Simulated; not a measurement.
Structure relaxation of ScOs3

All numbers below come from an electronic-structure code, DFT PBE, scalar-relativistic, plane waves, PAW. Cutoff 420 eV, Γ-centred k mesh, Gaussian smearing, no spin polarisation in the final step.

ScOs3 was placed on the A15 structure type (Pm-3n, No. 223), with Sc in place of Si, Os in place of Cr, at a guessed volume.

```
CELL_PARAMETERS angstrom
4.97051 0.00000 0.00000
0.00000 4.97051 0.00000
0.00000 0.00000 4.97051
ATOMIC_POSITIONS crystal
Sc 0.00000 0.00000 0.00000
Sc 0.50000 0.50000 0.50000
Os 0.00000 0.50000 0.25000
Os 0.00000 0.50000 0.75000
Os 0.25000 0.00000 0.50000
Os 0.75000 0.00000 0.50000
Os 0.50000 0.75000 0.00000
Os 0.50000 0.25000 0.00000
```

Cell and atoms relax at zero pressure; the relaxation can't lower the symmetry of the start. After a coarse first stage the cell is made exact in the group found at 0.06 Å.

The zero of energy is the elements' standard structures at the same level; no fitted shifts are applied.

(1) Which crystal results?

(2) What are its volume, energy, density and gap?

## Answers

(1) It keeps Pm-3n (No. 223). The result has the A15 structure. Conventional cell: a = 5.021 Å. Around Sc lie 12 Os at 2.81 Å; Os is coordinated by 2 Os at 2.51 Å, 4 Sc at 2.81 Å and 8 Os at 3.07 Å.

```xyz
8
Lattice="5.0214 0.0000 0.0000 0.0000 5.0214 0.0000 0.0000 0.0000 5.0214" Properties=species:S:1:pos:R:3 pbc="T T T"
Sc    0.0000    0.0000    0.0000
Sc    2.5107    2.5107    2.5107
Os    0.0000    2.5107    1.2553
Os    0.0000    2.5107    3.7660
Os    1.2553    0.0000    2.5107
Os    3.7660    0.0000    2.5107
Os    2.5107    3.7660    0.0000
Os    2.5107    1.2553    0.0000
```

(2) The volume per atom is 15.83 Å³, the density is 16.15 g/cm³ and the energy over the elements is 0.39 eV/atom. The gap on the 8×8×8 mesh is 0 eV (a metal).

The final run used a 8×8×8 mesh on its 8-atom cell and 0.10 eV smearing. The k mesh leaves about 4 meV/atom of noise in metals. Spin–orbit coupling is left out. A structure relaxed within its symmetry needn't be a true minimum.

Cost: 3 runs of about 1.4 core-minutes in all, on Intel Xeon 6975P-C (Granite Rapids) (shared hosts).